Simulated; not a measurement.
CdF2 as a 2H monolayer at its r2SCAN geometry, run in a plane-wave code at 4 levels of theory. (Calculated; non-magnetic; the phase may be known or hypothetical.)

The LDA input:
```yaml
crystal:
  lattice:
    - [3.2840932981, 0.0, 0.0]
    - [-1.642046649, 2.8441082246, 0.0]
    - [0.0, 0.0, 28.5868290424]
  atoms:
    - { symbol: Cd, position: [0.3333333333, 0.6666666667, 0.3148303013] }
    - { symbol: F, position: [0.6666666667, 0.3333333333, 0.3580240169] }
    - { symbol: F, position: [0.6666666667, 0.3333333333, 0.2716365856] }
  periodic: [true, true, false]
kpoints:
  mp_grid: { grid: [12, 12, 1] }
  band_path:
    path:
      - [0.0, 0.0, 0.0]
      - [0.5, 0.0, 0.0]
      - [0.3333333333, 0.3333333333, 0.0]
      - [0.1875, 0.395833, 0.0]
    npoints: 1
hamiltonian:
  xc: lda
scf:
  occupations: { method: fixed }
  n_extra_bands: 4
output:
  forces: true
  stress: true
  eigenvalues: true
```

Main results, then, where recorded, the levels near the gap in eV from the Fermi energy (columns number the bands from 0), one row a point of the path (Γ, M, K, (0.188, 0.396, 0)):
```
Crystal: 3 atoms, lattice volume = 267.010 Å³
Symmetry: 12 space group operations
Space group: P-6m2 (ITA 187)
```
```
Basis set: ecut = 420 eV, 5327 PW (Γ)
k-points: 19 of 144 (time reversal used)
SCF 1 converged in 7 iterations: F = -9705.294084 eV  dr2 = 3.62e-9
Free energy (F): -9705.294084 eV
Fermi energy:    -10.015542 eV
--- Forces (eV/Å), atoms counted from 1 ---
  atom   1  Cd      0.00000      0.00000      0.00000
  atom   2  F       0.00000      0.00000    -0.31150
  atom   3  F       0.00000      0.00000      0.31150
--- 2D stress c σ (N/m, compression-positive) ---
       -2.296699       0.000000       0.000000
        0.000000      -2.296699       0.000000
        0.000000       0.000000       0.000000
  P = ½ c Tr σ = -2.2967 N/m
```
```tsv
band_12	band_13	band_14	band_15	band_16	band_17	band_18	band_19
-0.465	-0.465	-0.458	-0.440	-0.440	2.898	7.822	9.773
-1.654	-1.640	-1.386	-0.124	-0.017	7.321	7.928	11.948
-2.418	-1.708	-1.344	-0.181	-0.007	7.994	8.461	12.322
-2.066	-1.671	-1.345	-0.180	0.000	7.563	8.388	12.186
```

LDA gives an indirect gap of 2.90 eV, from k = (0.188, 0.396, 0) to Γ; the least direct gap is 3.34 eV at Γ.

r2SCAN. Against the first input these blocks differ (the band path and keys that only write files left aside):
```yaml
hamiltonian:
  xc: r2scan
```

```
Basis set: ecut = 500 eV, 6675 PW (Γ)
k-points: 19 of 144 (time reversal used)
SCF 1 converged in 7 iterations: F = -9888.349223 eV  dr2 = 2.52e-9
Free energy (F): -9888.349223 eV
Fermi energy:    -10.171081 eV
--- Forces (eV/Å), atoms counted from 1 ---
  atom   1  Cd      0.00000      0.00000      0.00000
  atom   2  F       0.00000      0.00000      0.00123
  atom   3  F       0.00000      0.00000    -0.00123
--- 2D stress c σ (N/m, compression-positive) ---
        0.007878       0.000000       0.000000
        0.000000       0.007878       0.000000
        0.000000       0.000000       0.000000
  P = ½ c Tr σ = 0.0079 N/m
```
```tsv
band_12	band_13	band_14	band_15	band_16	band_17	band_18	band_19
-0.472	-0.472	-0.442	-0.442	-0.441	3.656	8.806	10.229
-1.634	-1.597	-1.358	-0.139	-0.013	8.294	8.887	13.100
-2.326	-1.643	-1.369	-0.202	-0.005	9.079	9.331	13.549
-1.984	-1.615	-1.360	-0.195	0.000	8.541	9.354	13.357
```

With r2SCAN the valence top lies at k = (0.188, 0.396, 0) and the conduction bottom at Γ, 3.66 eV higher; the smallest vertical gap, at Γ, is 4.10 eV. The mean stress is close to zero (0.01 N/m).

**Question.** In the first input these blocks are replaced (the band path and keys that only write files left aside):
```yaml
kpoints:
  mp_grid: { grid: [6, 6, 1] }
hamiltonian:
  xc: hse06
```
What comes out?

**Answer.**
```
Basis set: ecut = 420 eV, 5327 PW (Γ)
k-points: 7 of 36 (time reversal used)
SCF 1 stopped early in 2 iterations: F = -9871.367683 eV  dr2 = 9.39e-4
Exchange kernel: α = 0.2500, screened, ω = 0.2079 Å⁻¹, Wigner–Seitz truncation, v(0) = 1045.1526 eV·Å³, q-mesh 6×6×1
SCF 2 stopped early in 7 iterations: F = -9874.677083 eV  dr2 = 2.36e-6
hybrid outer 1: dexx = +1.527e-2 eV, tail = 4.18e-5 eV
SCF 3 converged in 5 iterations: F = -9874.677261 eV  dr2 = 2.26e-10
hybrid outer 2: dexx = +4.555e-7 eV, tail = 2.76e-8 eV, Δε = 4.03e-3 eV, ΔF = 1.38e-2 eV/Å
SCF 4 converged in 2 iterations: F = -9874.677261 eV  dr2 = 2.55e-10
hybrid outer 3: dexx = +4.100e-10 eV, tail = 5.93e-10 eV, Δε = 1.55e-4 eV, ΔF = 9.45e-5 eV/Å
Free energy (F): -9874.677261 eV
Fermi energy:    -11.256039 eV
--- Forces (eV/Å), atoms counted from 1 ---
  atom   1  Cd      0.00000      0.00000      0.00000
  atom   2  F       0.00000      0.00000    -0.07914
  atom   3  F       0.00000      0.00000      0.07914
--- 2D stress c σ (N/m, compression-positive) ---
        0.726685       0.000000       0.000000
        0.000000       0.726685       0.000000
        0.000000       0.000000       0.000000
  P = ½ c Tr σ = 0.7267 N/m
```
```tsv
band_12	band_13	band_14	band_15	band_16	band_17	band_18	band_19
-0.455	-0.445	-0.445	-0.411	-0.411	5.054	9.920	11.133
-1.727	-1.645	-1.370	-0.114	-0.007	9.828	10.293	14.292
-2.375	-1.677	-1.457	-0.192	0.000	10.657	10.752	14.901
-2.030	-1.654	-1.433	-0.181	0.007	10.065	10.800	14.571
```
With HSE06 the valence top lies at k = (0.188, 0.396, 0) and the conduction bottom at Γ, 5.05 eV higher; the smallest vertical gap, at Γ, is 5.46 eV. The mean in-plane stress at these positions is +0.7 N/m, compression counted positive. The stress of a hybrid is loosely converged here.

HSE06+SOC. Against the first input these blocks differ (the band path and keys that only write files left aside):
```yaml
kpoints:
  mp_grid: { grid: [6, 6, 1] }
hamiltonian:
  xc: hse06
scf:
  occupations: { method: fixed }
  n_extra_bands: 8
magnetization:
  noncollinear: true
  spin_orbit: true
output:
  eigenvalues: true
```

```
Basis set: ecut = 420 eV, 5327 PW (Γ)
k-points: 7 of 36 (time reversal used)
SCF 1 stopped early in 5 iterations: F = -9874.055328 eV  dr2 = 5.29e-4
Exchange kernel: α = 0.2500, screened, ω = 0.2079 Å⁻¹, Wigner–Seitz truncation, v(0) = 1045.1526 eV·Å³, q-mesh 6×6×1
SCF 2 stopped early in 5 iterations: F = -9873.788440 eV  dr2 = 4.53e-6
hybrid outer 1: dexx = +1.566e-2 eV, tail = 4.62e-5 eV
SCF 3 converged in 3 iterations: F = -9873.788622 eV  dr2 = 3.44e-8
hybrid outer 2: dexx = +4.008e-7 eV, tail = 9.90e-8 eV, Δε = 1.04e-2 eV
Free energy (F): -9873.788623 eV
Fermi energy:    -11.245980 eV
```
```tsv
band_24	band_25	band_26	band_27	band_28	band_29	band_30	band_31	band_32	band_33	band_34	band_35	band_36	band_37	band_38	band_39
-0.493	-0.493	-0.479	-0.479	-0.457	-0.457	-0.410	-0.410	-0.367	-0.367	5.044	5.044	9.905	9.905	11.103	11.103
-1.733	-1.733	-1.652	-1.652	-1.380	-1.380	-0.120	-0.120	-0.013	-0.013	9.817	9.817	10.274	10.274	14.275	14.275
-2.395	-2.380	-1.711	-1.665	-1.508	-1.418	-0.211	-0.177	-0.017	0.000	10.638	10.658	10.664	10.805	14.597	14.925
-2.057	-2.026	-1.680	-1.645	-1.473	-1.405	-0.194	-0.177	-0.002	0.001	10.033	10.071	10.758	10.808	14.535	14.559
```

The HSE06+SOC gap is indirect, 5.04 eV (k = (0.188, 0.396, 0) to Γ), below the direct gap of 5.41 eV at Γ.

Small level splittings and stresses of the hybrids carry the error of their coarser meshes.

Totals of different functionals, or with and without spin-orbit coupling, can't be compared.

Only the levels marked +SOC include spin-orbit coupling.

The meshes of the hybrids are coarse, so their gaps aren't converged to the digits shown.

Run times: 7 timed runs behind this (inputs of 3 atoms) took 5.2 to 49 s of wall time each (median 13 s), on 2 threads of AMD EPYC 7R13 (Zen 3), plus one NVIDIA H100 GPU for 4 of the runs. Of these: LDA single point, 5.2 s on 2 threads; r2SCAN relaxation, 10 s on one NVIDIA H100 GPU, with 2 threads; r2SCAN single point, 13 s on 2 threads; HSE06 single point, 34 s on one NVIDIA H100 GPU, with 2 threads. Each time covers all that its run computed. The hosts were shared, so the times are rough. The program was a development build.
